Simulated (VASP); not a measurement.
# CoP (P4/mmm) in VASP: settings compared, part 2 of 2

VASP 6.6.1. Earlier steps stand in the parts before.

## 4. Relaxation of cell and atoms, r2SCAN+rVV10, collinear spin, ferromagnetic start

Contents of INCAR:

```
ALGO = Normal
BPARAM = 11.95
CPARAM = 0.0093
EDIFF = 1E-7
EDIFFG = -0.01
ENCUT = 600
IBRION = 2
ISIF = 3
ISMEAR = 0
ISPIN = 2
IVDW_NL = 2
LASPH = True
LCHARG = False
LMAXMIX = 4
LMIXTAU = True
LORBIT = 11
LREAL = False
LUSE_VDW = True
LWAVE = False
MAGMOM = 2 0
METAGGA = R2SCAN
NELM = 100
NSW = 40
PREC = Accurate
SIGMA = 0.05
```

Contents of KPOINTS:

```
k-points
0
Gamma
  10 10 9
```

Contents of POSCAR:

```
CoP
1.0
    2.7391100000      0.0000000000      0.0000000000
    0.0000000000      2.7391100000      0.0000000000
    0.0000000000      0.0000000000      2.9604200000
Co P
1 1
Direct
    0.0000000000      0.0000000000      0.0000000000
    0.5000000000      0.5000000000      0.5000000000
```

Potentials or basis: VASP PAW PBE potentials, release 64 (Co, P).

Run with:

```
cat potpaw_PBE.64/Co/POTCAR potpaw_PBE.64/P/POTCAR > POTCAR
mpirun -np 1 vasp_std > vasp.out
```

OUTCAR:

```text
BPARAM = 11.95
   EDIFF = 1E-7
   EDIFFG = -0.01
   ENCUT = 600
   IBRION = 2
   ISIF = 3
   ISMEAR = 0
   ISPIN = 2
   IVDW_NL = 2
   LASPH = True
   LORBIT = 11
   LREAL = False
   METAGGA = R2SCAN
   NELM = 100
   NSW = 40
   PREC = Accurate

 ion  position               nearest neighbor table
   1  0.000  0.000  0.000-   2 2.44   2 2.44   2 2.44   2 2.44   2 2.44   2 2.44   2 2.44   2 2.44

   2  0.500  0.500  0.500-   1 2.44   1 2.44   1 2.44   1 2.44   1 2.44   1 2.44   1 2.44   1 2.44

  LATTYP: Found a simple tetragonal cell.
 ALAT       =     2.7391100000
 C/A-ratio  =     1.0807963171

  Lattice vectors:

 A1 = (   2.7391100000,   0.0000000000,   0.0000000000)
 A2 = (   0.0000000000,   2.7391100000,   0.0000000000)
 A3 = (   0.0000000000,   0.0000000000,   2.9604200000)

Analysis of symmetry for initial positions (statically):
[... 775 lines left out ...]
      1      -3.3887      1.00000
      2       7.2424      1.00000
      3       7.7050      1.00000
      4       8.9547      1.00000
      5      10.2507      1.00000
      6      10.4981      1.00000
      7      11.6784      1.00000
      8      12.2395      1.00000
      9      15.7645      0.00000
     10      19.6708      0.00000
     11      21.2740      0.00000
     12      24.4003      0.00000

 [... further k-points ...]

 spin component 2

 k-point     1 :       0.0000    0.0000    0.0000
  band No.  band energies     occupation
      1      -4.4298      1.00000
      2       8.8337      1.00000
      3       9.4343      1.00000
      4      10.4888      1.00000
      5      11.5347      1.00000
      6      11.5628      1.00000
      7      11.5628      1.00000
      8      14.4411      0.00000
      9      14.4411      0.00000
     10      18.8019      0.00000
     11      20.3558      0.00000
     12      22.8999      0.00000
[... 374 lines left out ...]
  FREE ENERGIE OF THE ION-ELECTRON SYSTEM (eV)
  ---------------------------------------------------
  free  energy   TOTEN  =       -21.7903303982 eV

  energy  without entropy=      -21.7889974998  energy(sigma->0) =      -21.78966395

 reached required accuracy - stopping structural energy minimisation

 total charge

# of ion       s       p       d       tot
------------------------------------------
    1        0.417   0.555   7.504   8.476
    2        1.071   1.324   0.000   2.395
--------------------------------------------------
tot          1.488   1.879   7.504  10.871

 magnetization (x)

# of ion       s       p       d       tot
------------------------------------------
    1        0.000  -0.009   0.915   0.906
    2        0.030   0.012   0.000   0.042
--------------------------------------------------
tot          0.031   0.003   0.915   0.949
```

OSZICAR:

```text
N       E                     dE             d eps       ncg     rms          rms(c)
DAV:   1     0.543168664149E+02    0.54317E+02   -0.73137E+03  5064   0.152E+03
DAV:   2    -0.220593315516E+02   -0.76376E+02   -0.70119E+02  5272   0.250E+02
[... 83 lines left out ...]
DAV:   3    -0.217905355192E+02    0.12544E-01   -0.50144E-02  5748   0.432E+00    0.158E-01
DAV:   4    -0.217903780468E+02    0.15747E-03   -0.93792E-04  5532   0.306E-01    0.961E-02
DAV:   5    -0.217903314812E+02    0.46566E-04   -0.97565E-05  6260   0.173E-01    0.304E-02
DAV:   6    -0.217903296017E+02    0.18795E-05   -0.13284E-05  7376   0.516E-02    0.164E-02
DAV:   7    -0.217903303575E+02   -0.75587E-06   -0.32639E-06  5648   0.241E-02    0.480E-03
DAV:   8    -0.217903303982E+02   -0.40694E-07   -0.60706E-07  5444   0.111E-02
   7 F= -.21790330E+02 E0= -.21789664E+02  d E =-.399903E-03  mag=     0.8806
```

CONTCAR:

```text
CoP
   1.00000000000000
     2.6802669330827422   -0.0000000000000000    0.0000000000000000
     0.0000000000000000    2.6802669330827422   -0.0000000000000000
     0.0000000000000000    0.0000000000000000    3.0422291909409500
  Co              P
     1     1
Direct
     0.0000000000000000    0.0000000000000000    0.0000000000000000
     0.5000000000000000    0.5000000000000000    0.5000000000000000

  0.00000000E+00  0.00000000E+00  0.00000000E+00
  0.00000000E+00  0.00000000E+00  0.00000000E+00
```

What came out:

```
Free energy                                           : -21.7903 eV
Relaxed volume                                        : 10.93 Å³/atom
Relaxed cell                                          : a = 2.680 Å, b = 2.680 Å, c = 3.042 Å, α = 90.00°, β = 90.00°, γ = 90.00°
Space group after relaxing (to 0.05 Å)                : P4/mmm (No. 123)
Energy gained by relaxing                             : 6.7 meV/atom
Ionic steps                                           : 7
Pressure after relaxing                               : 0.0 GPa
Band gap on the k mesh                                : none (metal or under the smearing width)
Net moment                                            : 0.88 μB per cell
Site moments                                          : Co +0.91; P +0.04 μB
Valence electrons inside the program's atomic spheres : Co 8.48; P 2.40
```

The path:
| step | energy change (eV) | largest force (eV/Å) | pressure (GPa) | volume (Å³) |
| --- | --- | --- | --- | --- |
| 1 | 0.0000 | 0.0000 | -0.62 | 22.21 |
| 2 | -0.0058 | 0.0000 | -0.79 | 22.07 |
| 3 | -0.0121 | 0.0000 | 1.63 | 21.64 |
| 4 | -0.0131 | 0.0000 | 0.81 | 21.77 |
| 5 | -0.0131 | 0.0000 | 0.91 | 21.75 |
| 6 | -0.0128 | 0.0000 | -1.16 | 21.99 |
| 7 | -0.0135 | 0.0000 | 0.01 | 21.85 |

Final structure:
```yaml
crystal:
  lattice:
    - [2.68027, 0.00000, 0.00000]
    - [0.00000, 2.68027, 0.00000]
    - [0.00000, 0.00000, 3.04223]
  atoms:
    - { symbol: Co, position: [0.00000, 0.00000, 0.00000] }
    - { symbol: P, position: [0.50000, 0.50000, 0.50000] }
```

Levels at points of the mesh, in eV from the Fermi level:
Spin up:
| k point | band 5 | band 6 | band 7 | band 8 | band 9 | band 10 |
| --- | --- | --- | --- | --- | --- | --- |
| (0.00, 0.00, 0.00) | -2.06 | -1.93 | -1.61 | 1.86 | 1.86 | 5.76 |
| (0.50, 0.00, 0.00) | -2.95 | -1.85 | -1.12 | 3.96 | 5.85 | 5.98 |
| (0.50, 0.50, 0.00) | -3.19 | -3.19 | -1.59 | -0.55 | 2.31 | 2.83 |
Spin down:
```csv
k point,band 4,band 5,band 6,band 7,band 8,band 9,band 10,band 11
"(0.00, 0.00, 0.00)",-2.02,-0.98,-0.95,-0.95,1.93,1.93,6.29,7.84
"(0.50, 0.00, 0.00)",-2.46,-2.41,-0.71,0.77,4.50,6.05,6.11,6.88
"(0.50, 0.50, 0.00)",-3.53,-2.28,-2.28,0.04,0.73,2.84,3.07,12.52
```

Caveat: the PAW data sets were made with another functional, which shifts forces and pressure a little; a cell with one magnetic atom can't hold antiferromagnetic order, which such compounds often take; pairwise dispersion overbinds metals, which lowers pressure and volume.

## 5. The runs side by side

```tsv
level	gap on the mesh (eV)	pressure (GPa)	moment (μB)	relaxed volume (Å³/atom)
r2SCAN	none	0.0	0.90	11.02
SCAN	none	0.0	0.88	10.81
r2SCAN+rVV10	none	0.0	0.88	10.93
```

Alike in all rows: task relaxation of cell and atoms; potentials or basis VASP PAW PBE potentials, release 64 (Co, P); spin collinear, ferromagnetic start; cell relaxed; k mesh 10 × 10 × 9; cutoff (eV) 600; smearing gaussian 0.05 eV.

Caveats: the PAW data sets were made with another functional, which shifts forces and pressure a little; a cell with one magnetic atom can't hold antiferromagnetic order, which such compounds often take; pairwise dispersion overbinds metals, which lowers pressure and volume (some runs).

Absolute energies hang on the potentials; compare differences alone.
